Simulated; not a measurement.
Ca started on a Ti site and Ca started on a Ti site, 6.74 Å apart on the ideal sites in cubic perovskite SrTiO3, 40 atoms, charge 0

All numbers come from an electronic-structure code (PAW, plane waves, no spin–orbit coupling) at the single k point (¼, ¼, ¼) without its symmetry partners. The atoms were relaxed with PBEsol in a fixed cell; other functionals are single points on those atoms unless said otherwise. The valence top and gap of the host come from its small cell on a dense mesh, with the band extrema sought between the mesh points, lined up by the mean potential, PBEsol gap 1.85 eV, r²SCAN gap 2.29 eV.

Relaxed structure:

```
Sr Ca Ti O
1.0
     7.78282    0.00000    0.00000
     0.00000    7.78282    0.00000
     0.00000    0.00000    7.78282
Sr Ca Ti O
8 2 6 24
Direct
  0.99529 0.01797 0.99940
  0.01849 0.01323 0.48862
  0.99698 0.51094 0.98133
  0.01281 0.50029 0.48590
  0.49592 0.96645 0.00280
  0.49075 0.97980 0.50384
  0.49867 0.49912 0.01331
  0.49259 0.49453 0.51545
  0.26066 0.24641 0.24023
  0.75752 0.75335 0.74142
  0.25560 0.25379 0.75411
  0.24016 0.74301 0.24458
  0.24452 0.74465 0.74276
  0.75263 0.25642 0.26847
  0.73538 0.24364 0.74630
  0.74570 0.73742 0.24700
  0.19879 0.27533 0.97793
  0.27946 0.22753 0.51492
  0.27141 0.72026 0.00208
  0.22234 0.76858 0.50116
  0.76954 0.28047 0.00852
  0.69846 0.21849 0.50056
  0.72622 0.71751 0.01622
  0.77580 0.82424 0.47523
  0.98398 0.26523 0.28142
  0.99059 0.23020 0.72160
  0.99927 0.70903 0.23177
  0.02095 0.78764 0.79480
  0.53097 0.22494 0.17178
  0.49793 0.29026 0.77807
  0.50082 0.76695 0.26948
  0.48436 0.73285 0.72765
  0.22773 0.97741 0.22341
  0.27324 0.00379 0.76628
  0.28976 0.51274 0.28373
  0.22292 0.50153 0.72459
  0.77485 0.99278 0.23986
  0.72457 0.02044 0.79832
  0.72618 0.49964 0.30094
  0.79678 0.47981 0.71740
```

Chemical potentials μ are those of reference phases of the elements at zero temperature by the same functional (the usual solids, diamond for C, grey Sn, and the molecules H2, N2, O2, F2, Cl2, Br2 and S8).

| functional | E(defect) − E(host) − Σ nμ + q·E_VBM (eV) | monopole (eV) | alignment (eV) | formation energy at E_F = VBM (eV) | moment (μB) | wall time, shared host |
| --- | --- | --- | --- | --- | --- | --- |
| PBEsol | 14.88 | 0.00 | 0.00 | 14.88 | 2.0 (absolute 4.2) | 36 s on NVIDIA GB200 (relaxation) |
| r²SCAN | 16.28 | 0.00 | 0.00 | 16.28 | 2.0 (absolute 4.4) | 5.7 s on NVIDIA GB200 |

r²SCAN one-electron levels near the gap (the ten most localised at most), from the host's valence top:

| level (eV) | spin | filling | atoms sharing it | element of the atom with most weight |
| --- | --- | --- | --- | --- |
| -0.15 | up | 0.00 | 10.2 | O |
| 0.02 | down | 0.00 | 4.4 | O |
| 0.46 | down | 0.00 | 4.1 | O |
| 0.63 | down | 0.00 | 3.9 | O |

PBEsol tends to spread a hole over several anions where a hybrid would trap it on one, and single points on PBEsol atoms lack that distortion.

All elements are taken at their own reference at once; growth conditions shift these energies, within the limits that competing phases set.

The ideal cubic host may itself distort, and that gain is in these energies.

One k point and a cell of this size can leave errors of several tenths of an eV in such numbers.

Calcium on a titanium site is a double acceptor: Ca²⁺ replaces Ti⁴⁺, so the neutral pair must accommodate four holes. Since neither Ca²⁺ nor d⁰ Ti⁴⁺ is readily oxidised, the holes go into O 2p states, in line with the oxygen character of the empty levels. The two at 0.46 and 0.63 eV lie low in the gap and are each shared by about four atoms, which suggests partial localisation. An absolute moment of 4.4 μB against a net 2.0 μB points to regions of opposite spin, probably three holes aligned and one opposed, rather than two spin-paired holes.

The high formation energies reflect the loss of strong Ti–O bonding together with the cost of oxidising the oxygen sublattice. Size mismatch adds to this: the relaxed coordinates show oxygen pushed outward around both Ca ions, which are too large for the octahedral site. Without the energy of an isolated substituent, nothing follows about whether the two defects attract or repel each other.
